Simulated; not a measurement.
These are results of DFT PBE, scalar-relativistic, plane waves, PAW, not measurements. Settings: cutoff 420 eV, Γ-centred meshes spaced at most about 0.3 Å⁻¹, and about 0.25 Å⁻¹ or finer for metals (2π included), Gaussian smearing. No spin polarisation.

These are static total energies at zero pressure.

Problem. Order these relaxed structures of Ga₂PtCl₄ by energy, lowest first, with the energy over the lowest of them.
A.

```
Ga Pt Cl
1.0
    -2.54309    2.54309    7.10364
     2.54309   -2.54309    7.10364
     2.54309    2.54309   -7.10364
Ga Pt Cl
2 1 4
Cartesian
  0.0000 0.0000 5.2099
  0.0000 0.0000 8.9973
  0.0000 0.0000 0.0000
  2.5431 0.0000 0.0000
  0.0000 2.5431 0.0000
  0.0000 0.0000 2.3733
  0.0000 0.0000 11.8340
```

B.

```
Ga Pt Cl
1.0
     4.48292    0.00000    0.00000
     0.00000    5.32158    5.08242
     0.00000   -5.32158    5.08242
Ga Pt Cl
2 1 4
Direct
  0.50000 0.56675 0.99016
  0.50000 0.99016 0.56675
  0.00000 0.10202 0.10202
  0.00000 0.32162 0.88578
  0.50000 0.66423 0.66423
  0.50000 0.03945 0.03945
  0.00000 0.88578 0.32162
```

C.

```
Ga Pt Cl
1.0
     6.98161    0.00000    0.00000
     0.00000    6.98161    0.00000
     0.00000    0.00000    4.01005
Ga Pt Cl
2 1 4
Cartesian
  3.4908 0.0000 2.0050
  0.0000 3.4908 2.0050
  0.0000 0.0000 0.0000
  1.6382 1.6382 0.0000
  5.3434 1.6382 0.0000
  5.3434 5.3434 0.0000
  1.6382 5.3434 0.0000
```

Solution. C (0 meV/atom), B (96 meV/atom), A (125 meV/atom). Forms: C P4/mmm; B Amm2; A I4/mmm. Counting Cl atoms around Ga and Pt (those within 1.25 times the shortest such distance or 1.15 times the sum of covalent radii; a plus sign parts nearer from farther groups; the shortest distance is added where it is long for a bond): C has Ga 8 from 3.2 Å, Pt 4; B has Ga 1+2, Pt 4; A has Ga 1+4 from 2.8 Å, Pt 6. All come from invented guesses.

The k mesh leaves some 4 meV/atom of noise in the energy of each metallic cell. No dispersion correction is applied, so the spacing and binding between layers, chains or molecules are poorly described (P4/mmm, Amm2, I4/mmm), and this can change margins and order among such cells. These runs have no spin–orbit coupling, which can matter for Pt. Cells relaxed within their symmetry can be saddle points. Some candidate types were left out of the draw beforehand, so a known form may be missing.
